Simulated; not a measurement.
# TiClO (element-swapped structure): how the settings move a single-point run

Aim: see which settings change the result for TiClO (element-swapped structure), by how much, and at what cost.

Program: an electronic-structure code. Level of theory: reference: DFT r2SCAN, plane waves, PAW, scalar-relativistic, no spin polarisation. These are calculated values, not measurements.

1 further run of the same task is left out (it didn't finish).

### 1 The system as given

Symmetry: Pmmn, No. 59, orthorhombic system. Conventional cell: a = 2.983 Å, b = 3.442 Å, c = 6.841 Å, α = 90.00°, β = 90.00°, γ = 90.00°. Ti (site symmetry mm2) is surrounded by 4 O at 1.81 to 1.83 Å and 2 Cl at 2.14 Å. O (site symmetry mm2) is surrounded by 4 Ti at 1.81 to 1.83 Å. Around Cl (site symmetry mm2) lie 2 Ti at 2.14 Å.

Structure file:

```
Ti O Cl
1.0
     3.44186    0.00000    0.00000
     0.00000    2.98295    0.00000
     0.00000    0.00000    6.84139
Ti O Cl
2 2 2
Cartesian
  0.0000 1.4915 0.8278
  1.7209 0.0000 6.0136
  0.0000 0.0000 6.6361
  1.7209 1.4915 0.2052
  0.0000 0.0000 2.3603
  1.7209 1.4915 4.4811
```

### 2 The reference run

input.yaml

```yaml
crystal:
  lattice:
    - [3.441862, 0.0, 0.0]
    - [0.0, 2.982947, 0.0]
    - [0.0, 0.0, 6.841389]
  atoms:
    - { symbol: Ti, position: [0.0, 0.5, 0.121] }
    - { symbol: Ti, position: [0.5, 0.0, 0.879] }
    - { symbol: O, position: [0.0, 0.0, 0.97] }
    - { symbol: O, position: [0.5, 0.5, 0.03] }
    - { symbol: Cl, position: [0.0, 0.0, 0.345] }
    - { symbol: Cl, position: [0.5, 0.5, 0.655] }
  symmetry: { tolerance: 0.0003 }
kpoints:
  mp_grid: { grid: [5, 6, 3], shift: [0, 0, 0] }
magnetization:
  spin_polarized: false
scf:
  occupations: { method: fermi_dirac }
hamiltonian:
  pseudopotentials: { kind: paw }
  xc: r2scan
basis:
  ecutwfc: 500
output:
  forces: true
  stress: true
  eigenvalues: true
```

Started as:

```
$ dft run input.yaml --threads 1 --pin off --max-ram 2560MiB --backend cpu --events-out ev --progress --plain --runs-dir out
```

The log of the run (excerpt; [...] marks lines left out):

```text
Warning: RAYON_NUM_THREADS=1 ignored (pool sized by the plan → 1); use --threads N
[...]
Pseudopotentials: kind: paw
Pseudopotential: Ti, paw, valence charge 12, recommended cutoff 500 eV (meta_gga), Ti.paw
Pseudopotential: O, paw, valence charge 6, recommended cutoff 500 eV (meta_gga), O.paw
Pseudopotential: Cl, paw, valence charge 7, recommended cutoff 500 eV (meta_gga), Cl.paw
Functional definition: r2SCAN
[...]
Crystal: 6 atoms, lattice volume = 70.240 Å³
Basis set: ecut = 500 eV, 1787 PW (Γ), exchange–correlation on 108×96×200 points (64 copies of the dense FFT grid, shifted against one another)
Bands: 31, of which v1, the nominal top of the filled ones, is band 25 counted from 1 (24 counted from 0)
Symmetry: 8 space group operations
Space group: Pmmn (ITA 59), of the structure as read, at distance tolerance 1.2e-3 Å
k-points: 24 of 90
[...]
SCF iter   1: F=—  HF=-8316.738393 eV  |F-HF|=—  |Δ(HF+E_count)|=         —  Δρ=1.42e-2  dr2=1.28e-1  dr2_τ=5.12e-1  ethr=1.77e-3  ⟨swp⟩=6.0  Hψ=3343  notcnv=0
[...]
SCF iter   8: F=-8317.021034 eV  HF=-8317.021034 eV  |F-HF|=1.42e-8  |Δ(HF+E_count)|=   4.04e-8  Δρ=4.40e-6  dr2=3.14e-8  dr2_τ=1.15e-9  ethr=2.00e-10  ⟨swp⟩=5.8  Hψ=2939  notcnv=0
[...]
SCF converged after 8 iterations
Free energy (F): -8317.021034 eV
[...]
E sigma→0 (E₀):  -8316.956873 eV
Entropy (-TS):   -0.128321 eV (-21.387 meV/atom)
Fermi energy:    14.541469 eV
[...]
--- Forces (eV/Å), atoms counted from 1 ---
  atom   1  Ti     0.00000000     0.00000000     3.06808173
  atom   2  Ti     0.00000000     0.00000000    -3.06808173
  atom   3  O      0.00000000     0.00000000    -3.78276170
  atom   4  O      0.00000000     0.00000000     3.78276170
  atom   5  Cl     0.00000000     0.00000000     5.05108300
  atom   6  Cl     0.00000000     0.00000000    -5.05108300
[...]
--- Stress (GPa, compression-positive) ---
       65.912140       0.000000       0.000000
        0.000000     100.211112       0.000000
        0.000000       0.000000      84.879674
  P = ⅓ Tr σ = 83.6676 GPa (836.676 kbar)
--- Band table (eV; the first three rows and the last of 24) ---
[...]
```

Wall time 8.2 s (1 thread of Arm Neoverse V2, shared host); peak memory 0.49 GiB.

### 3 Changed: dispersion d3bjatm

Changes to input.yaml since step 2:

```diff
@@ -22,2 +22,3 @@
   xc: r2scan
+  dispersion: d3bjatm
 basis:
```

Started as:

```
$ dft run input.yaml --threads 1 --pin off --max-ram 2560MiB --backend cpu --events-out ev --progress --plain --runs-dir out
```

The log of the run (excerpt; [...] marks lines left out):

```text
Warning: RAYON_NUM_THREADS=1 ignored (pool sized by the plan → 1); use --threads N
[...]
[... 5 set-up lines as earlier in the session ...]
[...]
Crystal: 6 atoms, lattice volume = 70.240 Å³
Basis set: ecut = 500 eV, 1787 PW (Γ), exchange–correlation on 108×96×200 points (64 copies of the dense FFT grid, shifted against one another)
Bands: 31, of which v1, the nominal top of the filled ones, is band 25 counted from 1 (24 counted from 0)
[... 2 set-up lines as earlier in the session ...]
k-points: 24 of 90
[...]
SCF iter   8: F=-8317.871437 eV  HF=-8317.871437 eV  |F-HF|=1.42e-8  |Δ(HF+E_count)|=   4.04e-8  Δρ=4.40e-6  dr2=3.14e-8  dr2_τ=1.15e-9  ethr=2.00e-10  ⟨swp⟩=5.8  Hψ=2939  notcnv=0
[...]
SCF converged after 8 iterations
Free energy (F): -8317.871437 eV
[...]
E sigma→0 (E₀):  -8317.807277 eV
Entropy (-TS):   -0.128321 eV (-21.387 meV/atom)
Fermi energy:    14.541469 eV
[...]
--- Forces (eV/Å), atoms counted from 1 ---
  atom   1  Ti     0.00000000     0.00000000     3.07153733
  atom   2  Ti     0.00000000     0.00000000    -3.07153733
  atom   3  O      0.00000000     0.00000000    -3.78131657
  atom   4  O      0.00000000     0.00000000     3.78131657
  atom   5  Cl     0.00000000     0.00000000     5.04939933
  atom   6  Cl     0.00000000     0.00000000    -5.04939933
[...]
--- Stress (GPa, compression-positive) ---
       64.379596       0.000000       0.000000
        0.000000      98.627443       0.000000
        0.000000       0.000000      83.355493
  P = ⅓ Tr σ = 82.1208 GPa (821.208 kbar)
--- Band table (eV; the first three rows and the last of 24) ---
[...]
```

Wall time 8.6 s (1 thread of Arm Neoverse V2, shared host); peak memory 0.5 GiB.

The energy moves by -141.7 meV/atom, nearly all of it the dispersion term itself (-141.7 meV/atom); that offset belongs to the model and is no gain or loss of stability; the pressure goes from 83.7 to 82.1 GPa.

### 4 Variant: ecutwfc 350 eV

Changes to input.yaml since step 2:

```diff
@@ -23,3 +23,3 @@
 basis:
-  ecutwfc: 500
+  ecutwfc: "350 eV"
 output:
```

Started as:

```
$ dft run input.yaml --threads 1 --pin off --max-ram 2560MiB --backend cpu --events-out ev --progress --plain --runs-dir out
```

The log of the run (excerpt; [...] marks lines left out):

```text
Warning: basis.ecutwfc = 350 eV is below the records' recommended 500 eV, and the density's cutoff is lower with it unless basis.ecutrho_ratio is high enough to keep the records' density cutoff: compare with a run at a higher cutoff
Warning: RAYON_NUM_THREADS=1 ignored (pool sized by the plan → 1); use --threads N
[...]
[... 5 set-up lines as earlier in the session ...]
[...]
Crystal: 6 atoms, lattice volume = 70.240 Å³
Basis set: ecut = 350 eV, 1047 PW (Γ), exchange–correlation on 96×80×180 points (64 copies of the dense FFT grid, shifted against one another)
Bands: 31, of which v1, the nominal top of the filled ones, is band 25 counted from 1 (24 counted from 0)
[... 1 set-up line as earlier in the session ...]
[...]
SCF iter   1: F=—  HF=-8316.565123 eV  |F-HF|=—  |Δ(HF+E_count)|=         —  Δρ=1.40e-2  dr2=1.19e-1  dr2_τ=5.19e-1  ethr=1.77e-3  ⟨swp⟩=6.0  Hψ=3304  notcnv=0
[...]
SCF iter   8: F=-8316.848690 eV  HF=-8316.848690 eV  |F-HF|=8.69e-9  |Δ(HF+E_count)|=   1.02e-8  Δρ=3.91e-6  dr2=2.03e-8  dr2_τ=6.49e-10  ethr=2.00e-10  ⟨swp⟩=5.4  Hψ=2762  notcnv=0
[...]
SCF converged after 8 iterations
Free energy (F): -8316.848690 eV
[...]
E sigma→0 (E₀):  -8316.784491 eV
Entropy (-TS):   -0.128399 eV (-21.400 meV/atom)
Fermi energy:    14.539784 eV
[...]
--- Forces (eV/Å), atoms counted from 1 ---
  atom   1  Ti     0.00000000     0.00000000     3.03963321
  atom   2  Ti     0.00000000     0.00000000    -3.03963321
  atom   3  O      0.00000000     0.00000000    -3.78181053
  atom   4  O      0.00000000     0.00000000     3.78181053
  atom   5  Cl     0.00000000     0.00000000     5.05467345
  atom   6  Cl     0.00000000     0.00000000    -5.05467345
[...]
--- Stress (GPa, compression-positive) ---
       65.742194       0.000000       0.000000
        0.000000     100.080905       0.000000
        0.000000       0.000000      84.781531
  P = ⅓ Tr σ = 83.5349 GPa (835.349 kbar)
--- Band table (eV; the first three rows and the last of 24) ---
[...]
```

It took 5 s on 1 thread of Arm Neoverse V2, shared host; peak memory 0.42 GiB.

Changing the cutoff moves the energy by +28.7 meV/atom. The lower cutoff gives the higher energy: the smaller basis describes the state less well. The log warns that the cutoff is under what these potentials recommend, so the shift is basis error. Cost: 5 s against 8.2 s. The variant is not converged in its settings.

### 5 Changing settings: occupations.method tetrahedron_uncorrected, dr2_threshold 1.0e-09

Changes to input.yaml since step 2:

```diff
@@ -18,3 +18,4 @@
 scf:
-  occupations: { method: fermi_dirac }
+  occupations: { method: tetrahedron_uncorrected }
+  convergence: { dr2_threshold: 1.0e-09 }
 hamiltonian:
```

Started as:

```
$ dft run input.yaml --threads 1 --pin off --max-ram 2560MiB --backend cpu --events-out ev --progress --plain --runs-dir out
```

The log of the run (excerpt; [...] marks lines left out):

```text
Warning: output.stress: scf.convergence.dr2_threshold = 1e-9 eV is looser than the 6e-10 eV advised for a printed stress (1e-10 eV for each atom of the cell: 6). What an SCF threshold leaves in a stress goes as its square root, and in the free energy as the threshold itself, and one [...]
Warning: RAYON_NUM_THREADS=1 ignored (pool sized by the plan → 1); use --threads N
band count auto-derived: 32 (N_el = 50.0; filled up to band 25; 31 by the electrons, moments and atoms)
[...]
[... 5 set-up lines as earlier in the session ...]
[...]
Crystal: 6 atoms, lattice volume = 70.240 Å³
Basis set: ecut = 500 eV, 1787 PW (Γ), exchange–correlation on 108×96×200 points (64 copies of the dense FFT grid, shifted against one another)
[...]
k-points: 24 of 90
[...]
SCF iter   1: F=—  HF=-8316.559333 eV  |F-HF|=—  |Δ(HF+E_count)|=         —  Δρ=1.38e-2  dr2=1.25e-1  dr2_τ=5.12e-1  ethr=1.77e-3  ⟨swp⟩=6.4  Hψ=3500  notcnv=0
[...]
SCF iter  11: F=-8316.846046 eV  HF=-8316.846046 eV  |F-HF|=1.27e-11  |Δ(HF+E_count)|=  2.20e-10  Δρ=3.06e-7  dr2=7.22e-11  dr2_τ=3.85e-12  ethr=2.00e-12  ⟨swp⟩=7.2  Hψ=2878  notcnv=0
[...]
SCF converged after 11 iterations
Free energy (F): -8316.846046 eV
[...]
E sigma→0 (E₀):  -8316.846046 eV
Entropy (-TS):   -0.012473 eV (-2.079 meV/atom)
Fermi energy:    14.551472 eV
[...]
--- Forces (eV/Å), atoms counted from 1 ---
  atom   1  Ti     0.00000000     0.00000000     2.94364369
  atom   2  Ti     0.00000000     0.00000000    -2.94364369
  atom   3  O      0.00000000     0.00000000    -3.72074307
  atom   4  O      0.00000000     0.00000000     3.72074307
  atom   5  Cl     0.00000000     0.00000000     5.10845058
  atom   6  Cl     0.00000000     0.00000000    -5.10845058
[...]
--- Stress (GPa, compression-positive) ---
       66.050946       0.000000       0.000000
        0.000000     100.687451       0.000000
        0.000000       0.000000      85.192122
  P = ⅓ Tr σ = 83.9768 GPa (839.768 kbar)
--- Band table (eV; the first three rows and the last of 24) ---
[...]
```

Wall time 9.7 s (1 thread of Arm Neoverse V2, shared host); peak memory 0.5 GiB.

Changing the smearing and convergence setting moves the energy by +18.5 meV/atom (σ→0 values), and the pressure goes from 83.7 to 84.0 GPa and the largest force goes from 5.05 to 5.11 eV/Å. Cost: 11 SCF cycles against 8.

### 6 Comparison

```
                                                                 run     ending                                     energy change  pressure (GPa)  gap (eV)  force (eV/Å)  cycles   time
                                                           reference  converged                                                 0            83.7      0.00          5.05       8  8.2 s
                                               1: dispersion d3bjatm  converged  -141.7 meV/atom (offset of the dispersion model)            82.1      0.00          5.05       8  8.6 s
                                                   2: ecutwfc 350 eV  converged                                    +28.7 meV/atom            83.5      0.00          5.05       8    5 s
3: occupations.method tetrahedron_uncorrected, dr2_threshold 1.0e-09  converged                              +18.5 meV/atom (σ→0)            84.0      0.00          5.11      11  9.7 s
```

Residual by cycle in the longest SCF loop of each run; runs are numbered as in the table. The quantity is the density residual dr2, in eV.

```
cycle  reference    run 1    run 2    run 3
    1      0.128    0.128    0.119    0.125
    2     0.0102   0.0102   0.0128   0.0379
    3    0.00145  0.00145  0.00151  0.00698
    4     4.4e-4   4.4e-4   5.3e-4  0.00191
    5     2.9e-5   2.9e-5   3.2e-5   3.4e-4
    6     5.4e-6   5.4e-6   4.1e-6   2.4e-5
    7     4.3e-7   4.3e-7   2.7e-7   2.5e-6
    8     3.1e-8   3.1e-8   2.0e-8   2.8e-7
    9          -        -        -   2.8e-8
   10          -        -        -   1.6e-9
   11          -        -        -  7.2e-11
```

What this shows: Run 2 ran under the cutoff that the potentials recommend, as the log warns, so basis error is mixed into its values. The structure is not at rest: the sound run finds 84 GPa, so these are no properties of the relaxed crystal. The reference has no spin polarisation; with Ti present, a magnetic state may lie lower.

The reference is no final answer either: its mesh is coarse for a cell with so small a gap or none; the structure is made up and not relaxed.
